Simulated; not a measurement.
Here is an unrelaxed guess for BN.

```cif
data_structure
_symmetry_space_group_name_H-M 'P 1'
_symmetry_Int_Tables_number 1
_cell_length_a 3.6736
_cell_length_b 2.3946
_cell_length_c 3.8938
_cell_angle_alpha 90.000
_cell_angle_beta 90.000
_cell_angle_gamma 90.000
_cell_volume 34.25
loop_
_atom_site_label
_atom_site_type_symbol
_atom_site_fract_x
_atom_site_fract_y
_atom_site_fract_z
_atom_site_occupancy
B1 B 0.10000 0.25000 0.66000 1
B2 B 0.40000 0.75000 0.16000 1
B3 B 0.60000 0.25000 0.84000 1
B4 B 0.90000 0.75000 0.34000 1
N1 N 0.72000 0.25000 0.50500 1
N2 N 0.78000 0.75000 0.00500 1
N3 N 0.22000 0.25000 0.99500 1
N4 N 0.28000 0.75000 0.49500 1
```

Level of theory: DFT PBE, scalar-relativistic, plane waves, PAW. Plane waves to 420 eV, a k mesh through Γ of 6×8×4 on the computed 8-atom cell and Gaussian smearing (0.10 eV); no spin polarisation.

Formation energies are uncorrected and refer to the elements' standard structures at the same level (N₂ as a molecule).

Problem. What does a single point on this coarse mesh give?

Solution. The pressure is 209.8 GPa (the mean over three directions, positive in compression), the largest force is 8.33 eV/Å, and the energy is +0.92 eV/atom against the elements. The shortest distance is 1.38 Å.

Problem. How much does it gain on relaxing, and where does it end?

Solution. Relaxing gains about 1.9 eV/atom in 21 ionic steps and ends at −0.980 eV/atom on the finer mesh. The symmetry stays Pnma (No. 62). The volume per atom grows by 58.5 %, from 4.3 to 6.8 Å³. The shortest distance goes from 1.38 Å (B–N) to 1.51 Å (B–N). Conventional cell: a = 4.889 Å, b = 2.590 Å, c = 4.287 Å. Around B lie 3 N at 1.51–1.56 Å and 1 N at 1.65 Å; N has 3 B at 1.51–1.56 Å and 1 B at 1.65 Å.

The last run used a 6×10×6 mesh (in the run's order of axes) for its 8-atom cell and Gaussian smearing of 0.02 eV. The relaxation can't lower the symmetry of the start. Symmetry constrained the relaxation, so the result can be a saddle point.

Wall time of the runs with 8 atoms in the input, where recorded: PBE single point, 3 s; PBE cell relaxation (2 runs), 39 to 66 s each. They ran on one thread of Arm Neoverse V1. Launch command: `dft run input.yaml --threads 1 --pin off --max-ram 2560MiB --backend cpu --events-out ev --progress --plain --runs-dir out`. The times give a sense of scale, and aren't a controlled comparison. The hosts were shared with other jobs. The program was a development build.
